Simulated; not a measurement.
Cu Kα1 powder pattern (kinematic, no thermal factors).
| 2θ (°) | relative intensity |
| --- | --- |
| 10.40 | 10 |
| 15.63 | 5 |
| 20.89 | 3 |
| 26.19 | 2 |
| 31.55 | 41 |
| 35.30 | 100 |
| 35.71 | 4 |
| 36.90 | 4 |
| 38.82 | 3 |
| 41.38 | 3 |
| 44.49 | 3 |
| 48.07 | 96 |
| 63.37 | 22 |
| 65.89 | 7 |
| 66.08 | 1 |
| 71.39 | 1 |
| 72.52 | 25 |
| 74.67 | 12 |
| 77.02 | 22 |
| 83.31 | 20 |

The pattern is computed from a structure relaxed with DFT PBE, scalar-relativistic, plane waves, PAW. Collinear spin, ending at 0.5 μB a primitive cell. Its elements are C, Ti, W.

Q: Give the structure.

A: TiW$_{5}$C$_{6}$.
Space group P-6m2 (No. 187). a = 2.933 Å, b = 2.933 Å, c = 16.998 Å, α = 90.00°, β = 90.00°, γ = 120.00°
| atom | site | symmetry | x | y | z |
| --- | --- | --- | --- | --- | --- |
| Ti | 1a | -6m2 | 0.0000 | 0.0000 | 0.0000 |
| W | 2g | 3m. | 0.0000 | 0.0000 | 0.8354 |
| W | 2g | 3m. | 0.0000 | 0.0000 | 0.3325 |
| W | 1b | -6m2 | 0.0000 | 0.0000 | 0.5000 |
| C | 2i | 3m. | 0.6667 | 0.3333 | 0.9144 |
| C | 2i | 3m. | 0.6667 | 0.3333 | 0.2501 |
| C | 2i | 3m. | 0.6667 | 0.3333 | 0.4165 |

A pattern alone doesn't exclude other cells with like lines; this is the one computed.

The structure comes from a generated guess; another structure or a mixture of phases may lie lower.

Of two of the runs behind this (inputs of 12 atoms), the shorter took 7.5 min of wall time and the longer 14 min, on one thread of Arm Neoverse V2. Among them: PBE cell relaxation, 14 min. Launch command: `dft run input.yaml --threads 1 --pin off --max-ram 2560MiB --backend cpu --events-out ev --progress --plain --runs-dir out`. The hosts were shared, and the program was a development build.
